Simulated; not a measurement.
Method: DFT PBE, scalar-relativistic, plane waves, PAW. Cutoff 420 eV, Γ-centred meshes of about 0.25 Å⁻¹ or finer for metals and 0.3 Å⁻¹ for insulators (2π included), Gaussian smearing. No spin polarisation.

Relaxed forms of BaGa2S2:

Cell 1.

```
Ba Ga S
1.0
     4.23873    0.00000    0.00000
    -2.11937    3.67085    0.00000
     0.00000    0.00000   20.77761
Ba Ga S
2 4 4
Direct
  0.00000 0.00000 0.00000
  0.00000 0.00000 0.50000
  0.66667 0.33333 0.16294
  0.33333 0.66667 0.66294
  0.66667 0.33333 0.33706
  0.33333 0.66667 0.83706
  0.33333 0.66667 0.09406
  0.66667 0.33333 0.59406
  0.33333 0.66667 0.40594
  0.66667 0.33333 0.90594
```

Cell 2.

```
Ba Ga S
1.0
     4.98591    0.00000    0.00000
    -2.49296    4.31793    0.00000
     0.00000    0.00000    6.33827
Ba Ga S
1 2 2
Direct
  0.00000 0.00000 0.00000
  0.33333 0.66667 0.33508
  0.66667 0.33333 0.66492
  0.33333 0.66667 0.72022
  0.66667 0.33333 0.27978
```

Cell 3.

```
Ba Ga S
1.0
     4.37637   -3.80517    0.00000
     4.37637    3.80517    0.00000
    -1.73214    0.00000    4.26378
Ba Ga S
1 2 2
Direct
  0.00000 0.00000 0.50000
  0.43560 0.43560 0.19694
  0.56440 0.56440 0.80306
  0.50000 0.00000 0.00000
  0.00000 0.50000 0.00000
```

Cell 4.

```
Ba Ga S
1.0
     4.49969   -3.72509    0.00000
     4.49969    3.72509    0.00000
    -2.26750    0.00000    4.08720
Ba Ga S
1 2 2
Direct
  0.94332 0.94332 0.58985
  0.56678 0.56678 0.83367
  0.44496 0.44496 0.21929
  0.01494 0.53221 0.92618
  0.53221 0.01494 0.92618
```

Their energies and Kohn–Sham gaps, in order of energy:

```
row  ΔE (meV/atom)  gap on mesh (eV)
  a              0              0.44
  b             98              none
  c            186              1.36
  d            222              0.76
```

Question: Which row belongs to which cell?

Answer: Row a is cell 4, row b is cell 3, row c is cell 1, row d is cell 2. Counting S atoms around Ba and Ga (those within 1.25 times the shortest such distance or 1.15 times the sum of covalent radii; a plus sign parts nearer from farther groups; the shortest distance is added where it is long for a bond): cell 1 (P6_3/mmc, 32.3 Å³/atom) has Ba 6, Ga 3 from 2.8 Å; cell 2 (P-3m1, 27.3 Å³/atom) has Ba 6, Ga 1+3; cell 3 (C2/m, 28.4 Å³/atom) has Ba 4, Ga 2; cell 4 (Cm, 27.4 Å³/atom) has Ba 6, Ga 2.

Gaps are read on each cell's k mesh and can be smaller between its points; Kohn–Sham gaps at this level usually fall short of measured ones, and a small gap can close altogether. No dispersion correction is applied, so the spacing and binding between layers, chains or molecules are poorly described (P6_3/mmc), and this can change margins and order among such cells. The zero gap of C2/m may come from the functional, which often closes small gaps, or the cell may be a true semimetal. With atoms moved at random, cell 3 (by 98 meV/atom) fell into a lower structure. Cell 1, cell 2 and cell 4 had no clear such test and can be saddle points.

Wall time of the runs, where recorded: PBE cell relaxation (4 runs, 5 to 10 atoms), 97 s to 15 min each on one thread; PBE phonon run, 14 min on 3 threads. They ran on Intel Xeon at 2.5 GHz (Skylake/Cascade Lake). Launch command of the longest: `dft run input.yaml --threads 1 --pin off --max-ram 2560MiB --backend cpu --events-out ev --progress --plain --runs-dir out`. The times give a sense of scale, and aren't a controlled comparison. The hosts were shared with other jobs. The program was a development build.
